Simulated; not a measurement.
# CaC2

Method: PBE, scalar-relativistic; no spin polarisation; PAW, 420 eV, Γ-centred 12×12×12 mesh, 0.05 eV Gaussian smearing. The datasets are the program's generated set soft_2.

```yaml
crystal:
  lattice:
    - [-1.94500, 1.94500, 3.19577]
    - [1.94500, -1.94500, 3.19577]
    - [1.94500, 1.94500, -3.19577]
  atoms:
    - { symbol: Ca, position: [0.00000, 0.00000, 0.00000] }
    - { symbol: C, position: [0.40140, 0.40140, 0.00000] }
    - { symbol: C, position: [0.59860, 0.59860, 0.00000] }
```

The start was a prototype's sites filled with these elements. The Crystallography Open Database lists the compound in space group P-1, so this is a trial structure.

The geometry was relaxed with PBE and stays fixed; the gap of the first row includes a band path, the others are on their meshes. A negative pressure means that the level wants a smaller cell.

```json
{"level": "PBE", "k-mesh": "12×12×12", "gap (eV)": "1.36", "P (GPa)": "0.0", "rough cost (core-min)": "–"}
{"level": "LDA", "k-mesh": "12×12×12", "gap (eV)": "1.21", "P (GPa)": "-5.3", "rough cost (core-min)": "0.09"}
{"level": "r²SCAN", "k-mesh": "12×12×12, 500 eV", "gap (eV)": "1.68", "P (GPa)": "-1.4", "rough cost (core-min)": "0.23"}
{"level": "HSE06", "k-mesh": "6×6×6", "gap (eV)": "2.64", "P (GPa)": "-1.5", "rough cost (core-min)": "0.5"}
```

Question: What do the gap and the pressure become under PBEsol (12×12×12)?

Answer: Gap 1.24 eV, pressure -2.3 GPa; cost of the order of 5 core-seconds.

Question: Give the gap and the pressure for PBE with spin–orbit coupling (12×12×12).

Answer: Gap 1.36 eV, pressure 0.0 GPa; cost roughly 40 core-seconds.

**Reading the ladder.**

To first order a pressure P at this geometry moves the equilibrium volume by ΔV/V ≈ P/B0, with B0 = 53 GPa from PBE's equation of state: r²SCAN −1.36/53.2 = −2.6 %, about 15.7 Å³/atom; PBEsol −2.30/53.2 = −4.3 %, about 15.4 Å³/atom; LDA −5.33/53.2 = −10.0 %, about 14.5 Å³/atom; HSE06 −1.45/53.2 = −2.7 %, about 15.7 Å³/atom (from 16.12). These are estimates, not relaxations, and those over 6 % overshoot where the cell shrinks, since it stiffens.

The pressures rise from LDA over PBEsol to PBE. The gradient terms favour an uneven density and so weaken the binding; PBEsol's are smaller than PBE's, and LDA has none.

Spin–orbit coupling leaves the gap on the mesh nearly as it is, so the states at the edges carry little orbital momentum on heavy atoms, or both edges shift alike.

HSE06 widens the gap from 1.36 to 2.64 eV (meshes differ): its quarter of short-range exact exchange removes part of the self-interaction that holds occupied states too high in PBE.

Semilocal functionals underestimate band gaps, commonly by a third or more.

The hybrid's mesh is coarser. The hybrid's pressure is less tightly converged. Pressures are a third of the stress tensor's trace; costs are rough, on shared cores (Arm Neoverse V2).
